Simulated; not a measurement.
Zr and Ta on the sites of rock salt: ordering energies of ZrTa3N4

These are results of DFT PBE, scalar-relativistic, plane waves, PAW, not measurements. All cells share a 420 eV cutoff and Γ-centred k meshes spaced at most about 0.3 Å⁻¹ (about 0.25 or finer for metals, 2π included). No spin polarisation.

These are static total energies at zero pressure. Each row is a relaxed arrangement of Zr and Ta on shared sites of the rock salt type. The column n gives the unlike atoms among the 12 nearest shared sites, averaged over those sites; energies count from the lowest row.

```tsv
row	space group	source	atoms	n (of 12)	V (Å³/atom)	gap on mesh (eV)	ΔE (meV/atom)
1	R-3m (No. 166)	invented	8	3.00	11.07	0	0.0
2	Pmmm (No. 47)	invented	8	5.00	11.06	0	?
3	I4/mmm (No. 139)	invented	8	6.00	11.06	0	16.1
```

The cell of row 2:

```yaml
crystal:
  lattice:
    - [3.14926, 0.00000, 0.00000]
    - [0.00000, 4.44483, 0.00000]
    - [0.00000, 0.00000, 6.32296]
  atoms:
    - { symbol: Zr, position: [0.00000, 0.00000, 0.00000] }
    - { symbol: Ta, position: [0.50000, 0.50000, 0.25067] }
    - { symbol: Ta, position: [0.00000, 0.00000, 0.50000] }
    - { symbol: Ta, position: [0.50000, 0.50000, 0.74933] }
    - { symbol: N, position: [0.00000, 0.50000, 0.50000] }
    - { symbol: N, position: [0.50000, 0.00000, 0.74190] }
    - { symbol: N, position: [0.00000, 0.50000, 0.00000] }
    - { symbol: N, position: [0.50000, 0.00000, 0.25810] }
```

Problem. Take rows 1 and 3 to fix a model with nearest pairs alone, and estimate the missing value.

Solution. The slope is (16.1 − 0.0)/(6.00 − 3.00) = 5.37 meV/atom for each unlike neighbour. At n = 5.00 that gives 0.0 + (5.37) × (5.00 − 3.00) = 10.7 meV/atom. The computed value is 9.8 meV/atom, so the model is off by +0.9. For this one row the model comes near; strain from unlike sizes and farther pairs are left out.

The k mesh leaves some 4 meV/atom of noise in the energy of each metallic cell. Spin–orbit coupling, which can matter for Ta, is left out. A magnetic state wasn't ruled out in cells without spin, among them R-3m, Pmmm, I4/mmm. The lowest form computed is outside the table: P-6m2, 102 meV/atom below the lowest row. Only small cells were tried; in real samples the shared sites are often disordered. Some candidate types were left out of the draw beforehand, so a known form may be missing.
